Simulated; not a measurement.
## 6 guesses for In₂GeO₃ and where they end

Theory: DFT PBE, scalar-relativistic, plane waves, PAW. All cells share a 420 eV cutoff and Γ-centred k meshes spaced at most about 0.3 Å⁻¹ (about 0.25 or finer for metals, 2π included). No spin polarisation in the final relaxations.

Each guess was relaxed in cell and atoms at zero pressure, within the symmetry of its start. All energies are static (0 K, no zero-point motion). Coordination counts O atoms around Ge and In (those within 1.25 times the shortest such distance or 1.15 times the sum of covalent radii; a plus sign parts nearer from farther groups; the shortest distance is added where it is long for a bond).

| guess | made from | start group | V start (Å³/atom) | end group | V end (Å³/atom) | coordination at the end | gap on mesh (eV) | E over the lowest end (meV/atom) |
| --- | --- | --- | --- | --- | --- | --- | --- | --- |
| 1 | Ti2CuSb3 type | P-4m2 | 16.4 | ? | ? | ? | ? | ? |
| 2 | NaFe2O3 type | P-3m1 | 14.4 | P-3m1 | 14.5 | In 6, Ge 6 from 2.5 Å | 0 | 178 |
| 3 | random cell | P4/mmm | 18.0 | P4/mmm | 19.6 | In 2, Ge 8 from 3.4 Å | 0 | 1253 |
| 4 | TmCo3B2 type | P6/mmm | 14.4 | P6/mmm | 15.0 | In 6, Ge 12 from 3.3 Å | 0 | 236 |
| 5 | Ba2H3I type | P-3m1 | 16.5 | P-3m1 | 16.5 | In 3+3, Ge 6 from 3.4 Å | 0 | 0 |
| 6 | random cell | P4/mmm | 15.9 | P4/mmm | 18.9 | In 4+4 from 2.8 Å, Ge 2 | 0 | 783 |

Guess 1 as it starts:

```yaml
crystal:
  lattice:
    - [3.55046, 0.00000, 0.00000]
    - [0.00000, 3.55046, 0.00000]
    - [0.00000, 0.00000, 7.82200]
  atoms:
    - { symbol: In, position: [0.00000, 0.50000, 0.73150] }
    - { symbol: In, position: [0.50000, 0.00000, 0.26850] }
    - { symbol: Ge, position: [0.00000, 0.00000, 0.00000] }
    - { symbol: O, position: [0.00000, 0.50000, 0.38350] }
    - { symbol: O, position: [0.50000, 0.00000, 0.61650] }
    - { symbol: O, position: [0.50000, 0.50000, 0.00000] }
```

**Question.** Predict the end of this guess and its energy over the lowest end.

**Answer.** It ends in space group P-4m2 (No. 115), with a = 3.215 Å, c = 8.041 Å, 13.9 Å³/atom and no gap. It lies 132 meV/atom over the lowest end, above guess 5 and below guess 2. Counting O atoms around Ge and In, this end has In 5, Ge 4 from 2.3 Å and the lowest (guess 5) has In 3+3, Ge 6 from 3.4 Å.

```cif
data_structure
_symmetry_space_group_name_H-M 'P-4m2'
_symmetry_Int_Tables_number 115
_cell_length_a 3.2150
_cell_length_b 3.2150
_cell_length_c 8.0414
_cell_angle_alpha 90.000
_cell_angle_beta 90.000
_cell_angle_gamma 90.000
_cell_volume 83.12
loop_
_atom_site_label
_atom_site_type_symbol
_atom_site_symmetry_multiplicity
_atom_site_Wyckoff_symbol
_atom_site_fract_x
_atom_site_fract_y
_atom_site_fract_z
_atom_site_occupancy
In1 In 2 g 0.00000 0.50000 0.67457 1
Ge1 Ge 1 a 0.00000 0.00000 0.00000 1
O1 O 2 g 0.00000 0.50000 0.39109 1
O2 O 1 b 0.50000 0.50000 0.00000 1
```

The zero of energy is the elements' standard structures at the same level (O₂ as a molecule); no fitted shifts are applied.

**Question.** Is the lowest end bound against the elements?

**Answer.** Yes: its formation energy is −0.93 eV/atom. Whether it is stable depends on the other phases of the system, which aren't compared here.

Weakly bound directions are ill-defined at this level, which has no dispersion term (P-3m1 at 16.5 Å³/atom), and this can change margins and order among such cells. The zero gap of P-4m2 may come from the functional, which often closes small gaps, or the cell may be a true semimetal. Cells relaxed within their symmetry can be saddle points. A lower structure may well exist outside this small set. Some structure types and database cells were kept out of the candidates from the start, so a known form may be missing.

Cost: 6 of the runs behind this (PBE cell relaxation; inputs of 6 atoms) took 1.7 to 4.5 min of wall time each (median 2.1 min), on one thread of Arm Neoverse V2. Launch command: `dft run input.yaml --threads 1 --pin off --max-ram 2560MiB --backend cpu --events-out ev --progress --plain --runs-dir out`. The hosts were shared, and the program was a development build.
